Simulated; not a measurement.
## Relaxing NaHg

The calculation used an electronic-structure code, DFT PBE, scalar-relativistic, plane waves, PAW. Cutoff 420 eV, Γ-centred k mesh, Gaussian smearing, no spin polarisation in the final step.

The start puts NaHg on the tungsten carbide structure type (P-6m2, No. 187), with Na in place of W, Hg in place of C, at a guessed volume.

```yaml
crystal:
  lattice:
    - [3.84635, 0.00000, 0.00000]
    - [-1.92317, 3.33104, 0.00000]
    - [0.00000, 0.00000, 3.75153]
  atoms:
    - { symbol: Na, position: [0.00000, 0.00000, 0.00000] }
    - { symbol: Hg, position: [0.66667, 0.33333, 0.50000] }
```

Cell and atoms relax at zero pressure; the relaxation can't lower the symmetry of the start. After a coarse first stage the cell is made exact in the group found at 0.06 Å.

Energies over the elements count from the elements' standard structures at the same level, with no empirical corrections.

**Question.** Describe the relaxed structure.

**Answer.** It keeps P-6m2 (No. 187), but not the shape of the type it started on. Conventional cell: a = 3.559 Å, c = 5.056 Å. Na is coordinated by 6 Hg at 3.26 Å and 6 Na at 3.56 Å; Hg is coordinated by 6 Na at 3.26 Å and 6 Hg at 3.56 Å.

```cif
data_structure
_symmetry_space_group_name_H-M 'P-6m2'
_symmetry_Int_Tables_number 187
_cell_length_a 3.5594
_cell_length_b 3.5594
_cell_length_c 5.0558
_cell_angle_alpha 90.000
_cell_angle_beta 90.000
_cell_angle_gamma 120.000
_cell_volume 55.47
loop_
_atom_site_label
_atom_site_type_symbol
_atom_site_symmetry_multiplicity
_atom_site_Wyckoff_symbol
_atom_site_fract_x
_atom_site_fract_y
_atom_site_fract_z
_atom_site_occupancy
Na1 Na 1 a 0.00000 0.00000 0.00000 1
Hg1 Hg 1 f 0.66667 0.33333 0.50000 1
```

**Question.** What are its volume, energy, density and gap?

**Answer.** The volume per atom is 27.74 Å³ and the density is 6.69 g/cm³. The energy over the elements is -0.18 eV/atom and the gap on the 18×18×12 mesh is 0 eV (a metal).

The final run used a 18×18×12 mesh on its 2-atom cell and 0.10 eV smearing. For metals, differences of a few meV/atom aren't resolved. Spin–orbit coupling is left out. A structure relaxed within its symmetry needn't be a true minimum.

Cost: 5 runs of about 16 core-minutes in all, on Arm Neoverse V1 (shared hosts).